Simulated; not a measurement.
**HgS: one input, then a changed one**

The cell is built from the wurtzite type as a first guess.

First run: DFT, PBE, PAW with the program's default frozen-core files, scalar-relativistic.

Command: `dft run input.yaml --threads 1 --pin off --max-ram 3072MiB --backend cpu --events-out ev --progress --plain --runs-dir out` The run took 92 s on 1 thread of Arm Neoverse V1 (shared host), peak memory 0.49 GiB.

```yaml
crystal:
  lattice:
    - [4.1121880447, 0.0, 0.0]
    - [-2.0560940224, 3.5612593119, 0.0]
    - [0.0, 0.0, 6.7028665129]
  atoms:
    - { symbol: Hg, position: [0.3333333333, 0.6666666667, 0.0] }
    - { symbol: Hg, position: [0.6666666667, 0.3333333333, 0.5] }
    - { symbol: S, position: [0.3333333333, 0.6666666667, 0.376] }
    - { symbol: S, position: [0.6666666667, 0.3333333333, 0.876] }
kpoints:
  mp_grid: { grid: [12, 12, 6] }
scf:
  occupations: { method: fermi_dirac, width: 0.05 }
hamiltonian:
  xc: pbe
  pseudopotentials: { kind: paw }
output:
  forces: true
  stress: true
  write_density: true
  write_potential: true
  elf: true
  volumetric_format: npy
relax:
  f_tol: 0.005
  max_steps: 80
  cell: {}
```

Result: converged; relaxed volume 26.916 Å³/atom; 28 SCF iterations in all.

Spin–orbit coupling is left out, though it moves levels of the heavy atoms by tenths of an eV or more.

The input is then changed:

```diff
@@ -13,17 +13,17 @@
 scf:
   occupations: { method: fermi_dirac, width: 0.05 }
+  algorithm: density_mixing
 hamiltonian:
   xc: pbe
-  pseudopotentials: { kind: paw }
+  pseudopotentials: { kind: paw_fr }
 output:
   forces: true
   stress: true
-  write_density: true
-  write_potential: true
-  elf: true
-  volumetric_format: npy
 relax:
   f_tol: 0.005
   max_steps: 80
   cell: {}
+magnetization:
+  noncollinear: true
+  spin_orbit: true
```

(1) What does the second run give?

Results:

(1) It converged; relaxed volume 26.591 Å³/atom; 29 SCF iterations in all.
